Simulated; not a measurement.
BaSrTi₂O₆ (cubic perovskite sites, P4/mmm) by several functionals

All numbers come from a plane-wave code. All values are calculated for a non-magnetic cell, which may be hypothetical.

The cell is BaSrTi₂O₆ on the sites of the cubic perovskite structure (relaxed group P4/mmm); cell and atoms were relaxed with r2SCAN. It is tetragonal, P4/mmm (No. 123); conventional cell a = 3.951 Å, c = 7.899 Å, 12.33 Å³ an atom. Sr has 12 O at 2.75–2.79 Å; Ti has 6 O at 1.93–2.01 Å; O has 2 Ti at 1.98 Å and 2 Sr at 2.75 Å and 2 Ba at 2.84 Å; O has 2 Ti at 1.93 Å and 4 Sr at 2.79 Å; Ba has 12 O at 2.79–2.84 Å; O has 2 Ti at 2.01 Å and 4 Ba at 2.79 Å.

```cif
data_structure
_symmetry_space_group_name_H-M 'P 1'
_symmetry_Int_Tables_number 1
_cell_length_a 3.9513
_cell_length_b 3.9513
_cell_length_c 7.8993
_cell_angle_alpha 90.000
_cell_angle_beta 90.000
_cell_angle_gamma 90.000
_cell_volume 123.33
loop_
_atom_site_label
_atom_site_type_symbol
_atom_site_fract_x
_atom_site_fract_y
_atom_site_fract_z
_atom_site_occupancy
Sr1 Sr 0.00000 0.00000 0.00000 1
Ti1 Ti 0.50000 0.50000 0.24495 1
O1 O 0.00000 0.50000 0.24169 1
O2 O 0.50000 0.00000 0.24169 1
O3 O 0.50000 0.50000 0.00000 1
Ba1 Ba 0.00000 0.00000 0.50000 1
Ti2 Ti 0.50000 0.50000 0.75505 1
O4 O 0.00000 0.50000 0.75831 1
O5 O 0.50000 0.00000 0.75831 1
O6 O 0.50000 0.50000 0.50000 1
```

Relaxed lattice by functional, symmetry kept:

| functional | k mesh | a (Å) | c (Å) | volume (Å³/atom) |
| --- | --- | --- | --- | --- |
| PBE | 6×6×4 | 3.979 | 7.955 | 12.59 |
| r2SCAN | 6×6×4 | 3.951 | 7.899 | 12.33 |
| PBEsol | 6×6×4 | 3.931 | 7.859 | 12.15 |

Gaps on the r2SCAN cell, each the least over its mesh and the special points:
```json
{"level": "PBE", "k mesh": "6×6×4", "gap (eV)": "1.85", "kind": "indirect", "edges": "M → Γ", "least direct gap (eV)": "2.06"}
{"level": "PBE+SOC", "k mesh": "6×6×4", "gap (eV)": "1.84", "kind": "indirect", "edges": "M → Γ", "least direct gap (eV)": "2.03"}
{"level": "r2SCAN", "k mesh": "6×6×4", "gap (eV)": "2.21", "kind": "indirect", "edges": "M → Γ", "least direct gap (eV)": "2.42"}
{"level": "HSE06", "k mesh": "4×4×2", "gap (eV)": "3.26", "kind": "indirect", "edges": "M → Γ", "least direct gap (eV)": "3.49"}
{"level": "PBE0", "k mesh": "4×4×2", "gap (eV)": "4.00", "kind": "indirect", "edges": "M → Γ", "least direct gap (eV)": "4.22"}
```
PBE: smearing of 0.02 eV; the others have fixed occupations.
Wave cutoffs: 420 eV, 500 eV (r2SCAN).

The HSE06 gap is indirect, 3.26 eV (M to Γ), below the direct gap of 3.49 eV at Γ. Spin-orbit coupling changes the PBE gap by -0.01 eV, to 1.84 eV.

r2SCAN covers 26 % of the step from PBE to HSE06. Spin-orbit coupling moves the least or the direct gap by up to 0.03 eV, so it can be left out where a tenth of an eV counts. All these functionals give a gap of the same kind, indirect.

On the PBEsol cell (a = 3.931 Å, c = 7.859 Å), with PBEsol: 3 optical levels at Γ are imaginary (139i, 136i, 54i cm⁻¹, printed negative): the cell isn't a minimum and would distort. The electronic dielectric tensor ε∞ is 6.52 along x and y, 6.53 along z. Born charges, averaged over directions: Sr +2.56, Ti +7.32, O -3.35 to -3.32, Ba +2.78 e. The program notes that the ground state's band table doesn't vouch for all the bands that the response reads.

Only the levels marked +SOC include spin-orbit coupling.

The meshes of the hybrids are coarse, so their gaps aren't converged to the digits shown.

Cost: 9 timed runs behind this took 7.3 to 57 s of wall time each (median 32 s), on 2 threads of AMD EPYC 7R13 (Zen 3), plus one NVIDIA H100 GPU for 4 of the runs. Among them: PBE band structure (10 atoms), 9 s on 2 threads; r2SCAN single point (10 atoms), 12 s on 2 threads; PBEsol relaxation (10 atoms), 32 s on 2 threads; HSE06 single point (10 atoms), 35 s on one NVIDIA H100 GPU, with 2 threads; PBE0 single point (10 atoms), 44 s on one NVIDIA H100 GPU, with 2 threads; PBEsol phonon run, 57 s on one NVIDIA H100 GPU, with 2 threads. This isn't a like-for-like benchmark. The hosts were shared, and the program was a development build.
